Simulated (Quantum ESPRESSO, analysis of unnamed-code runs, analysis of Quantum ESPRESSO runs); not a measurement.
# Ga-H pair in Si: local vibrational mode, PBE (Quantum ESPRESSO)

How near does this set-up come to the measured local vibrational mode? Subject: Ga-H pair in Si. Set-up: PBE, GBRV 1.5 PBE, 64-site cell, measured lattice, k: the zone centre alone. The model is a cell of 64 host atoms with Ga put on another atom's site and H put in between. The frequencies come from force constants among the defect atom and its neighbours, with the masses of the isotopes named. The measured lattice removes the functional's error in the volume.

What was measured. Si-H stretch, 1H: 2171 cm⁻¹, by IR absorption (quoted in “Local vibrational modes of impurities in silicon”, 2008, M.D. McCluskey, quoting earlier work (1987)).

Program: Quantum ESPRESSO 7.5. Level of theory: Quantum ESPRESSO plane-wave DFT, PBE, GBRV 1.5 PBE potentials; relaxation of all atoms of a defect supercell. Results are calculated unless marked as measured.

## Step 1: Set-up

The cell holds 65 atoms: 63 Si, 1 Ga and 1 H. Its edges and angles: a = 10.862 Å, b = 10.862 Å, c = 10.862 Å, α = 90.0°, β = 90.0°, γ = 90.0°. It derives from Si (space group Fd-3m). Nearest the centre at fractional (0.346, 0.346, 0.346): H65 at 0.56 Å, Ga8 at 1.00 Å, Si4 at 2.06 Å, Si49 at 2.57 Å, Si27 at 2.58 Å, Si42 at 2.60 Å, Si7 at 3.41 Å, Si5 at 3.41 Å.

The host's primitive cell comes from a first run (Quantum ESPRESSO plane-wave DFT, PBE, GBRV 1.5 PBE potentials; relaxation of all atoms of a defect-free cell): vectors of 3.840, 3.840 and 3.840 Å. That is 20.02 Å³ an atom. The supercell is built on it.

## Step 2: Relaxation, charge 0

Every later number rests on the structure around the defect, so the atoms are relaxed at the host's lattice first.

Contents of pw.in:

```
&CONTROL
  calculation = 'relax'
  prefix = 'pwscf'
  outdir = './tmp'
  pseudo_dir = './pseudo'
  tprnfor = .true.
  disk_io = 'low'
  nstep = 70
  forc_conv_thr = 0.00039
  etot_conv_thr = 0.0001
/
&SYSTEM
  ibrav = 0
  nat = 65
  ntyp = 3
  ecutwfc = 45
  ecutrho = 360
  nbnd = 140
  occupations = 'smearing'
  smearing = 'fd'
  degauss = 0.00073499
  nosym = .true.
/
&ELECTRONS
  conv_thr = 6d-08
  electron_maxstep = 100
  mixing_beta = 0.5
/
&IONS
  ion_dynamics = 'bfgs'
/
ATOMIC_SPECIES
Si    28.0850 si_pbe_v1.uspp.F.UPF
Ga    69.7230 ga_pbe_v1.4.uspp.F.UPF
H      1.0080 h_pbe_v1.4.uspp.F.UPF
CELL_PARAMETERS angstrom
  10.8619200000    0.0000000000    0.0000000000
   0.0000000000   10.8619200000    0.0000000000
   0.0000000000    0.0000000000   10.8619200000
ATOMIC_POSITIONS crystal
Si    -0.0013990522   -0.0001442982    0.2511883597
Si    -0.0016314896    0.2507923520   -0.0003174708
Si     0.2490189648    0.0005984879   -0.0014386625
Si     0.2369571588    0.2350342303    0.2374267995
Si     0.1242645551    0.1253472708    0.3766519356
Si     0.1232307795    0.3752187655    0.1245391657
Si     0.3732842879    0.1243317768    0.1250133153
Ga     0.3984500141    0.3975848877    0.4000985264
Si     0.0006010218    0.0016908288    0.7504125995
Si     0.0007506092    0.2502613641    0.5016609161
Si     0.2489625721    0.0015017386    0.5002426770
Si     0.2482375111    0.2505327716    0.7500124511
Si     0.1254814485    0.1262920975    0.8737797299
Si     0.1236968462    0.3740163337    0.6241487900
Si     0.3751028051    0.1236028743    0.6238050780
Si     0.3749602461    0.3732289970    0.8744976698
Si     0.0007555009    0.4990431371    0.2513798548
Si    -0.0018018446    0.7503789554    0.0000107952
Si     0.2496295722    0.4985532033    0.0010770005
Si     0.2504823777    0.7484918363    0.2490602546
Si     0.1256729958    0.6240948029    0.3735446436
Si     0.1257339038    0.8759821627    0.1236262790
Si     0.3758078165    0.6233512625    0.1248604834
Si     0.3737401245    0.8749483054    0.3763417932
Si     0.0013832600    0.4991412680    0.7508599644
Si     0.0011565563    0.7512531905    0.5006944485
Si     0.2506043656    0.4982861366    0.5002962805
Si     0.2518322478    0.7499151641    0.7501613645
Si     0.1238894169    0.6259990205    0.8739234634
Si     0.1244912033    0.8766361145    0.6243257428
Si     0.3746875082    0.6255234309    0.6232625488
Si     0.3742784338    0.8757308531    0.8765282551
Si     0.5005117930    0.0016094811    0.2492665110
Si     0.5006858307    0.2491129104    0.0014605054
Si     0.7481645756   -0.0001293353    0.0000696951
Si     0.7493651402    0.2516999090    0.2503124578
Si     0.6252675984    0.1241363937    0.3766040396
Si     0.6259258907    0.3734314460    0.1252696894
Si     0.8748926536    0.1232342634    0.1255108998
Si     0.8745202471    0.3764831591    0.3759800224
Si     0.5006258512    0.0017299895    0.7499237483
Si     0.5002056267    0.2492105133    0.5016506956
Si     0.7492217959    0.0010589787    0.5012897016
Si     0.7504194960    0.2511169687    0.7485975837
Si     0.6246580421    0.1267857331    0.8747091571
Si     0.6242055435    0.3766167055    0.6253814050
Si     0.8742345506    0.1233338548    0.6248314328
Si     0.8767555679    0.3746231413    0.8745921684
Si     0.4987608299    0.4992250221    0.2511199261
Si     0.4993308120    0.7508404238   -0.0014954073
Si     0.7487793922    0.5013251921   -0.0003799344
Si     0.7510407056    0.7500754138    0.2484828935
Si     0.6241486091    0.6248326005    0.3733759684
Si     0.6251640554    0.8760159290    0.1265268732
Si     0.8761202058    0.6264497628    0.1251835600
Si     0.8764006978    0.8759899272    0.3756696695
Si     0.5006108163    0.4990213545    0.7485648958
Si     0.4988475968    0.7494749565    0.4986633386
Si     0.7508479252    0.5000761771    0.5016326627
Si     0.7508122657    0.7514342750    0.7491793616
Si     0.6253492281    0.6243800028    0.8766982376
Si     0.6257093547    0.8755268980    0.6266154139
Si     0.8751531434    0.6232426427    0.6244721648
Si     0.8741878325    0.8762442047    0.8739124770
H      0.3149489515    0.3174315620    0.3160154549
K_POINTS gamma
```

Started as:

```bash
$ OMP_NUM_THREADS=1 mpirun -n 4 pw.x -in pw.in > pw.out
```

Output:

```text
This program is part of the open-source Quantum ESPRESSO suite
     for quantum simulation of materials; please cite
         "P. Giannozzi et al., J. Phys.:Condens. Matter 21 395502 (2009);
         "P. Giannozzi et al., J. Phys.:Condens. Matter 29 465901 (2017);
         "P. Giannozzi et al., J. Chem. Phys. 152 154105 (2020);
          URL
     in publications or presentations arising from this work. More details at

     gamma-point specific algorithms are used

     Subspace diagonalization in iterative solution of the eigenvalue problem:
     a serial algorithm will be used

     --------------------
     sticks:   dense  smooth     PW     G-vecs:    dense   smooth      PW
     Min        3009    1500    371               249227    87984   10964
     Max        3012    1502    374               249236    87994   10970
     Sum       12041    6005   1489               996923   351963   43867

     Using Slab Decomposition

     bravais-lattice index     =            0
     lattice parameter (alat)  =      20.5261  a.u.
     unit-cell volume          =    8648.0143 (a.u.)^3
     number of atoms/cell      =           65
     number of atomic types    =            3
     number of electrons       =       272.00
     number of Kohn-Sham states=          140
     kinetic-energy cutoff     =      45.0000  Ry
     charge density cutoff     =     360.0000  Ry
     scf convergence threshold =      6.0E-08
     mixing beta               =       0.5000
     number of iterations used =            8  plain     mixing
     energy convergence thresh.=      1.0E-04
     force convergence thresh. =      3.9E-04
     Exchange-correlation=  SLA  PW   PBX  PBC
                           (   1   4   3   4   0   0   0)
     nstep                     =           70

     celldm(1)=  20.526054  celldm(2)=   0.000000  celldm(3)=   0.000000
     celldm(4)=   0.000000  celldm(5)=   0.000000  celldm(6)=   0.000000

     crystal axes: (cart. coord. in units of alat)
               a(1) = (   1.000000   0.000000   0.000000 )
               a(2) = (   0.000000   1.000000   0.000000 )
               a(3) = (   0.000000   0.000000   1.000000 )

     reciprocal axes: (cart. coord. in units 2 pi/alat)
               b(1) = (  1.000000  0.000000  0.000000 )
               b(2) = (  0.000000  1.000000  0.000000 )
               b(3) = (  0.000000  0.000000  1.000000 )

     PseudoPot. # 1 for Si read from file:
     si_pbe_v1.uspp.F.UPF
     Pseudo is Ultrasoft + core correction, Zval =  4.0
     Generated by new atomic code, or converted to UPF format
     Using radial grid of  899 points,  6 beta functions with:
                l(1) =   0
                l(2) =   0
                l(3) =   1
                l(4) =   1
                l(5) =   2
                l(6) =   2
     Q(r) pseudized with  8 coefficients,  rinner =    0.900   0.900   0.900
                                                       0.900   0.900

     PseudoPot. # 2 for Ga read from file:
     ga_pbe_v1.4.uspp.F.UPF
     Pseudo is Ultrasoft + core correction, Zval = 19.0
     Generated by new atomic code, or converted to UPF format
     Using radial grid of  871 points,  6 beta functions with:
                l(1) =   0
                l(2) =   0
                l(3) =   1
                l(4) =   1
                l(5) =   2
                l(6) =   2
     Q(r) pseudized with  8 coefficients,  rinner =    1.250   1.250   1.250
                                                       1.250   1.250

     PseudoPot. # 3 for H  read from file:
     h_pbe_v1.4.uspp.F.UPF
     Pseudo is Ultrasoft, Zval =  1.0
     Generated by new atomic code, or converted to UPF format
     Using radial grid of  615 points,  2 beta functions with:
                l(1) =   0
                l(2) =   0
     Q(r) pseudized with  8 coefficients,  rinner =    0.700

     atomic species   valence    mass     pseudopotential
     Si                4.00    28.08500     Si( 1.00)
     Ga               19.00    69.72300     Ga( 1.00)
     H                 1.00     1.00800     H ( 1.00)

     No symmetry found

   Cartesian axes

     site n.     atom                  positions (alat units)
         1        Si     tau(   1) = (  -0.0013991  -0.0001443   0.2511884  )
         2        Si     tau(   2) = (  -0.0016315   0.2507924  -0.0003175  )
         3        Si     tau(   3) = (   0.2490190   0.0005985  -0.0014387  )
         4        Si     tau(   4) = (   0.2369572   0.2350342   0.2374268  )
         5        Si     tau(   5) = (   0.1242646   0.1253473   0.3766519  )
         6        Si     tau(   6) = (   0.1232308   0.3752188   0.1245392  )
         7        Si     tau(   7) = (   0.3732843   0.1243318   0.1250133  )
         8        Ga     tau(   8) = (   0.3984500   0.3975849   0.4000985  )
         9        Si     tau(   9) = (   0.0006010   0.0016908   0.7504126  )
        10        Si     tau(  10) = (   0.0007506   0.2502614   0.5016609  )
        11        Si     tau(  11) = (   0.2489626   0.0015017   0.5002427  )
        12        Si     tau(  12) = (   0.2482375   0.2505328   0.7500125  )
        13        Si     tau(  13) = (   0.1254814   0.1262921   0.8737797  )
        14        Si     tau(  14) = (   0.1236968   0.3740163   0.6241488  )
        15        Si     tau(  15) = (   0.3751028   0.1236029   0.6238051  )
        16        Si     tau(  16) = (   0.3749602   0.3732290   0.8744977  )
        17        Si     tau(  17) = (   0.0007555   0.4990431   0.2513799  )
[...]
57        Si     tau(  57) = (   0.5006108   0.4990214   0.7485649  )
        58        Si     tau(  58) = (   0.4988476   0.7494750   0.4986633  )
        59        Si     tau(  59) = (   0.7508479   0.5000762   0.5016327  )
        60        Si     tau(  60) = (   0.7508123   0.7514343   0.7491794  )
        61        Si     tau(  61) = (   0.6253492   0.6243800   0.8766982  )
        62        Si     tau(  62) = (   0.6257094   0.8755269   0.6266154  )
        63        Si     tau(  63) = (   0.8751531   0.6232426   0.6244722  )
        64        Si     tau(  64) = (   0.8741878   0.8762442   0.8739125  )
        65        H      tau(  65) = (   0.3149490   0.3174316   0.3160155  )

     number of k points=     1  Fermi-Dirac smearing, width (Ry)=  0.0007
                       cart. coord. in units 2pi/alat
        k(    1) = (   0.0000000   0.0000000   0.0000000), wk =   2.0000000

     Dense  grid:   498462 G-vectors     FFT dimensions: ( 125, 125, 125)

     Smooth grid:   175982 G-vectors     FFT dimensions: (  90,  90,  90)

[...]
atom    4 type  1   force =     0.00004371    0.00014212    0.00005564
     atom    5 type  1   force =    -0.00008820   -0.00019714   -0.00004596
     atom    6 type  1   force =    -0.00013745   -0.00007359   -0.00005126
     atom    7 type  1   force =     0.00000013   -0.00012950   -0.00019763
     atom    8 type  2   force =     0.00011439    0.00018419    0.00002534
     atom    9 type  1   force =     0.00019895    0.00010413   -0.00015859
     atom   10 type  1   force =    -0.00025664   -0.00009424   -0.00013809
     atom   11 type  1   force =     0.00002258   -0.00025291   -0.00009950
     atom   12 type  1   force =    -0.00002676   -0.00005260    0.00014575
     atom   13 type  1   force =    -0.00021537   -0.00023700    0.00022335
     atom   14 type  1   force =     0.00009968    0.00013201    0.00008316
     atom   15 type  1   force =    -0.00007231    0.00015579    0.00006693
     atom   16 type  1   force =     0.00016438   -0.00001894   -0.00007795
[...]
Total force =     0.001875     Total SCF correction =     0.000040
     Energy error            =      8.2E-06 Ry
     Gradient error          =      4.2E-04 Ry/Bohr

     number of scf cycles    =  17
     number of bfgs steps    =  16

     energy             old  =   -1020.5122395134 Ry
     energy             new  =   -1020.5122477208 Ry

     CASE: energy            _new < energy            _old

     new trust radius        =       0.0017442528 bohr
     new conv_thr            =       0.0000000006 Ry

ATOMIC_POSITIONS (crystal)
Si              -0.0022078059       -0.0021330234        0.2494525747
Si              -0.0024985409        0.2491815080       -0.0022570527
Si               0.2491766430       -0.0020306395       -0.0019844422
Si               0.2315075331        0.2320186814        0.2317080514
Si               0.1201864981        0.1204647381        0.3766531353
Si               0.1198028081        0.3765322299        0.1200377722
Si               0.3764857442        0.1204591046        0.1204304115
Ga               0.4031743558        0.4028803188        0.4034692151
Si              -0.0002522451       -0.0000165106        0.7494710209
Si              -0.0006886125        0.2508319094        0.5001725507
Si               0.2505217261       -0.0004233101        0.5001944840
Si               0.2501000801        0.2502579333        0.7496843741
Si               0.1248467135        0.1249780678        0.8741190247
Si               0.1237729409        0.3753596078        0.6262132899
Si               0.3751841976        0.1237401748        0.6263793033
Si               0.3749436621        0.3752870517        0.8744519558
[...]
NEW-OLD atomic charge density approx. for the potential

     Self-consistent Calculation

     iteration #  1     ecut=    45.00 Ry     beta= 0.50
     Davidson diagonalization with overlap
     ethr =  1.00E-06,  avg # of iterations =  3.0

     Threshold (ethr) on eigenvalues was too large:
     Diagonalizing with lowered threshold

     Davidson diagonalization with overlap
     ethr =  5.54E-10,  avg # of iterations =  8.0

     total energy              =   -1020.51225252 Ry
     estimated scf accuracy    <       0.00000219 Ry

     iteration #  2     ecut=    45.00 Ry     beta= 0.50
     Davidson diagonalization with overlap
     ethr =  8.06E-10,  avg # of iterations =  3.0

     total energy              =   -1020.51225270 Ry
     estimated scf accuracy    <       0.00000088 Ry

     iteration #  3     ecut=    45.00 Ry     beta= 0.50
     Davidson diagonalization with overlap
     ethr =  3.23E-10,  avg # of iterations =  3.0

     total energy              =   -1020.51225286 Ry
     estimated scf accuracy    <       0.00000029 Ry

     iteration #  4     ecut=    45.00 Ry     beta= 0.50
     Davidson diagonalization with overlap
     ethr =  1.05E-10,  avg # of iterations =  2.0

     total energy              =   -1020.51225289 Ry
     estimated scf accuracy    <       0.00000008 Ry

     iteration #  5     ecut=    45.00 Ry     beta= 0.50
     Davidson diagonalization with overlap
     ethr =  2.76E-11,  avg # of iterations =  4.0

     total energy              =   -1020.51225290 Ry
     estimated scf accuracy    <          3.7E-09 Ry

     iteration #  6     ecut=    45.00 Ry     beta= 0.50
     Davidson diagonalization with overlap
     ethr =  1.34E-12,  avg # of iterations =  6.0

     total energy              =   -1020.51225290 Ry
     estimated scf accuracy    <          1.2E-09 Ry

     iteration #  7     ecut=    45.00 Ry     beta= 0.50
     Davidson diagonalization with overlap
     ethr =  4.32E-13,  avg # of iterations =  3.0

     End of self-consistent calculation

          k = 0.0000 0.0000 0.0000 ( 21934 PWs)   bands (ev):

[...]
2.4085   2.4540   2.4541   2.4701   2.4707   2.4759   2.4894   2.4895
     2.5063   2.5068   2.5143   2.5197   2.5383   2.5404   2.5406   2.7089
     2.7266   2.7267   2.7678   2.7682   2.8865   2.8872   2.8886   3.3564
     3.4268   3.4269   3.4432   3.5022   3.5023   4.2711   4.3313   4.3317
     4.3828   4.3881   4.3885   4.3895   4.3898   4.4065   4.4069   4.5123
     4.5124   4.8406   4.8991   4.8996   4.9251   4.9461   4.9536   4.9537
     4.9634   4.9856   4.9858   5.0097   5.0098   5.0448   5.0582   5.0586
     5.0956   5.0959   5.1091   5.4553   5.4557   6.2607   6.3467   6.3473
     6.8927   6.9084   7.0181   7.0181

     the Fermi energy is     6.6079 ev

!    total energy              =   -1020.51225290 Ry
     estimated scf accuracy    <          1.7E-10 Ry
     smearing contrib. (-TS)   =      -0.00000000 Ry
     internal energy E=F+TS    =   -1020.51225290 Ry

     The total energy is F=E-TS. E is the sum of the following terms:
     one-electron contribution =    -374.84285261 Ry
     hartree contribution      =     309.74823108 Ry
     xc contribution           =    -321.49768596 Ry
     ewald contribution        =    -633.91994541 Ry

     convergence has been achieved in   7 iterations

     Forces acting on atoms (cartesian axes, Ry/au):

[...]
atom   58 type  1   force =     0.00022998    0.00027081    0.00012566
     atom   59 type  1   force =     0.00018403    0.00010840    0.00009817
     atom   60 type  1   force =    -0.00016425   -0.00018682   -0.00005954
     atom   61 type  1   force =     0.00002370    0.00013080    0.00007728
     atom   62 type  1   force =     0.00011819    0.00002923    0.00007996
     atom   63 type  1   force =     0.00010915    0.00014776    0.00015858
     atom   64 type  1   force =    -0.00001150   -0.00001168    0.00001277
     atom   65 type  3   force =     0.00009275    0.00038919    0.00008764

     Total force =     0.001431     Total SCF correction =     0.000044
     Energy error            =      5.2E-06 Ry
     Gradient error          =      3.9E-04 Ry/Bohr

     bfgs converged in  18 scf cycles and  17 bfgs steps
     (criteria: energy <  1.0E-04 Ry, force <  3.9E-04 Ry/Bohr)

     End of BFGS Geometry Optimization

     Final energy             =   -1020.5122529019 Ry

     File ./tmp/pwscf.bfgs deleted, as requested
Begin final coordinates

ATOMIC_POSITIONS (crystal)
[...]
Si               0.4999592755        0.7496310962        0.5001357247
Si               0.7493764205        0.5002194297        0.5001802113
Si               0.7500324758        0.7502024483        0.7500862854
Si               0.6248584095        0.6249758407        0.8748522141
Si               0.6247545720        0.8749002956        0.6249421592
Si               0.8747575118        0.6248572077        0.6249963693
Si               0.8749372413        0.8752552249        0.8751746638
H                0.3098694182        0.3132578458        0.3103792129
End final coordinates

=------------------------------------------------------------------------------=
   JOB DONE.
=------------------------------------------------------------------------------=
```

Run time: 17 min. Hardware: 4 MPI ranks of Arm Neoverse V1, shared host; peak memory 3.5 GiB.

The steps of the relaxation:

```csv
step,energy less that of the first step (eV)
0,0.0000
1,-0.3339
2,-0.5324
3,-0.6065
4,-0.6325
5,-0.6515
6,-0.6562
7,-0.6587
8,-0.6602
9,-0.6613
10,-0.6619
11,-0.6623
12,-0.6626
13,-0.6627
14,-0.6629
15,-0.6630
16,-0.6631
17,-0.6632
```

The atoms that moved most (Å):

```
atom      dx      dy      dz  length
Si49   0.090   0.085  -0.067   0.141
Si27  -0.065   0.096   0.075   0.138
Si42   0.074  -0.053   0.061   0.109
 H65  -0.055  -0.045  -0.061   0.094
 Si4  -0.059  -0.033  -0.062   0.092
 Ga8   0.051   0.058   0.037   0.085
 Si7   0.035  -0.042  -0.050   0.074
 Si5  -0.044  -0.053   0.000   0.069
```

Neighbours of the ideal centre at the end:

| atom | distance (Å) |
| --- | --- |
| H65 | 0.651 |
| Ga8 | 1.081 |
| Si4 | 2.144 |
| Si49 | 2.709 |
| Si27 | 2.712 |
| Si42 | 2.713 |
| Si7 | 3.477 |
| Si5 | 3.479 |
| Si6 | 3.485 |

Neighbours of the added atoms: H65: Si4 1.49, Ga8 1.73, Si6 3.00 Å.

(Continued in part 2 of 2.)

[Logs are printed without paths, hosts, clocks, repeated set-up lines and the standing remarks that a program may print on its own settings, such as how far it seeks lower states.]

[Hosts, paths, dates, database ids (printed as entryN), source tags and the programs' standing remarks are cut or masked in the printed files.]

[For some hosts the program warned that the k-mesh of the response run may be too coarse for force constants and the static dielectric constant; such warnings are not shown here.]
